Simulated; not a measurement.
## Structure relaxation of CaSi2

These are results of DFT PBE, scalar-relativistic, plane waves, PAW, not measurements. Cutoff 420 eV, Γ-centred k mesh, Gaussian smearing, no spin polarisation in the final step.

The start puts CaSi2 on the sites of a reported Ti2Pd cell (I4/mmm, No. 139), with Ca in place of Pd, Si in place of Ti, at a guessed volume.

```
Ca Si
1.0
    -1.74122    1.74122    5.66545
     1.74122   -1.74122    5.66545
     1.74122    1.74122   -5.66545
Ca Si
1 2
Direct
  0.00000 0.00000 0.00000
  0.34000 0.34000 0.00000
  0.66000 0.66000 0.00000
```

Cell and atoms relax at zero pressure; the relaxation can't lower the symmetry of the start. After a coarse first stage the cell is made exact in the group found at 0.06 Å.

The zero of energy is the elements' standard structures at the same level; no fitted shifts are applied.

Problem. What does it relax into?

Solution. It keeps I4/mmm (No. 139). The result has the MoSi2 (C11b) structure. Conventional cell: a = 3.394 Å, c = 10.358 Å. Ca has 2 Si at 3.03 Å, 8 Si at 3.22 Å and 4 Ca at 3.39 Å; Si is coordinated by 4 Si at 2.55 Å.

Space group I4/mmm (No. 139). a = 3.394 Å, b = 3.394 Å, c = 10.358 Å, α = 90.00°, β = 90.00°, γ = 90.00°
```tsv
atom	site	symmetry	x	y	z
Ca	2a	4/mmm	0.0000	0.0000	0.0000
Si	4e	4mm	0.0000	0.0000	0.2921
```

Problem. What are its volume, energy, density and gap?

Solution. The volume per atom is 19.89 Å³. The density is 2.68 g/cm³. The energy over the elements is -0.18 eV/atom and the gap on the 18×18×18 mesh is 0 eV (a metal).

The final run used a 18×18×18 mesh on its 3-atom cell and 0.10 eV smearing. For metals, differences of a few meV/atom aren't resolved. Symmetry constrained the relaxation, so the result can be a saddle point. The steps took roughly 110 core-seconds in all.